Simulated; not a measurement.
The calculation used DFT PBE, scalar-relativistic, plane waves, PAW, and for the lanthanide a 4f-in-core norm-conserving potential. All cells share a 660 eV cutoff and Γ-centred k meshes spaced at most about 0.3 Å⁻¹ (about 0.25 or finer for metals, 2π included). No spin polarisation.

These are static total energies at zero pressure.

Question: Order these relaxed structures of Pr4Sb by energy, lowest first, with the energy over the lowest of them.
A. Space group I4/mmm (No. 139), tetragonal, a = 6.200 Å, c = 10.042 Å. Pr on a site of symmetry 4mm has 1 Sb at 3.07 Å, 4 Pr at 3.66 Å, 1 Pr at 3.90 Å and 8 Pr at 4.36–4.52 Å; Pr on a site of symmetry mmm is surrounded by 2 Sb at 3.10 Å, 4 Pr at 3.66 Å and 8 Pr at 4.36–4.38 Å; Sb is surrounded by 6 Pr at 3.07–3.10 Å.
B. Space group Pm-3m (No. 221), cubic, a = 5.992 Å. Pr on a site of symmetry 4/mmm has 2 Sb at 3.00 Å and 12 Pr at 4.24 Å; around Pr on a site of symmetry m-3m lie 12 Pr at 4.24 Å; around Sb lie 6 Pr at 3.00 Å.
C. Space group I4/mmm (No. 139), tetragonal, a = 4.901 Å, c = 15.598 Å. Pr has 2 Sb at 3.20 Å, 5 Pr at 3.47–3.67 Å and 1 Pr at 4.13 Å; around Sb lie 8 Pr at 3.20 Å.

Answer: A (0 meV/atom), C (32 meV/atom), B (112 meV/atom). Counting Pr atoms around Sb (those within 1.25 times the shortest such distance or 1.15 times the sum of covalent radii, 1.27 where that leaves under three): A has Sb 6; C has Sb 8; B has Sb 6. All come from invented guesses. The lowest form computed isn't among them: it has space group Cmmm (No. 65), 35.7 Å³/atom and lies 213 meV/atom below the best shown.

These runs have no spin–orbit coupling, which can matter for Sb. Cells relaxed within their symmetry can be saddle points. Some types were kept out of the candidates beforehand, so the set may lack a known form.

The lanthanide is trivalent by construction, without f bands, f moments or other valences.
